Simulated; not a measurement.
Theory: DFT PBE, scalar-relativistic, plane waves, PAW. Each cell gets a short relaxation within its symmetry: 420 eV, a coarse mesh through Γ, smearing of 0.2 eV, at most 16 steps to 0.08 eV/Å and 0.8 GPa. No spin polarisation. Energies are free energies per atom, good to about 0.1 eV/atom between metallic cells, end volumes are rough, and groups of ends are read at 0.1 Å.

Two trial cells of Sc₃BP₄, not yet relaxed:

Cell 1.

```
CELL_PARAMETERS angstrom
3.71654 -5.25456 0.00000
3.71654 5.25456 0.00000
0.00000 0.00000 3.71625
ATOMIC_POSITIONS crystal
Sc 0.00000 0.50000 0.50000
Sc 0.50000 0.00000 0.50000
Sc 0.50000 0.50000 0.00000
B 0.00000 0.00000 0.00000
P 0.24555 0.75445 0.00000
P 0.75445 0.24555 0.00000
P 0.75877 0.75877 0.50000
P 0.24123 0.24123 0.50000
```

Cell 2.

```
CELL_PARAMETERS angstrom
0.00000 5.39497 4.14743
3.79084 0.00000 4.14743
3.79084 5.39497 0.00000
ATOMIC_POSITIONS crystal
Sc 0.40563 0.40563 0.09437
Sc 0.90563 0.90563 0.59437
Sc 0.28734 0.28734 0.71266
B 0.81191 0.81191 0.18809
P 0.38389 0.91925 0.08075
P 0.91925 0.38389 0.61611
P 0.82140 0.26740 0.17860
P 0.26740 0.82140 0.73260
```

**Question.** Does the order of the two change on relaxation?

**Answer.** As given, cell 1 is lower by 0.38 eV/atom. Relaxed, cell 2 is lower by 0.23 eV/atom, so the order turns round. Cell 1 goes from Cmmm at 18.1 Å³/atom to Cmmm at 17.3 Å³/atom and gains 0.10 eV/atom. Cell 2 goes from Fmm2 at 21.2 Å³/atom to Fmm2 at 19.1 Å³/atom and gains 0.71 eV/atom. The closest pair in cell 1 goes from B–P at 2.58 Å to B–P at 2.21 Å. The closest pair in cell 2 goes from B–P at 2.56 Å to B–P at 1.81 Å. At the end: the shortest distance is 2.21 Å (B–P) in cell 1 and 1.81 Å (B–P) in cell 2.

Run times: of two of the runs behind this (PBE cell relaxation; inputs of 8 atoms), the shorter took 27 s of wall time and the longer 44 s, on one thread of AMD EPYC 7B13 (Zen 3). Launch command: `dft run input.yaml --threads 1 --pin off --max-ram 2560MiB --backend cpu --events-out ev --progress --plain --runs-dir out`. The hosts were shared, and the program was a development build.
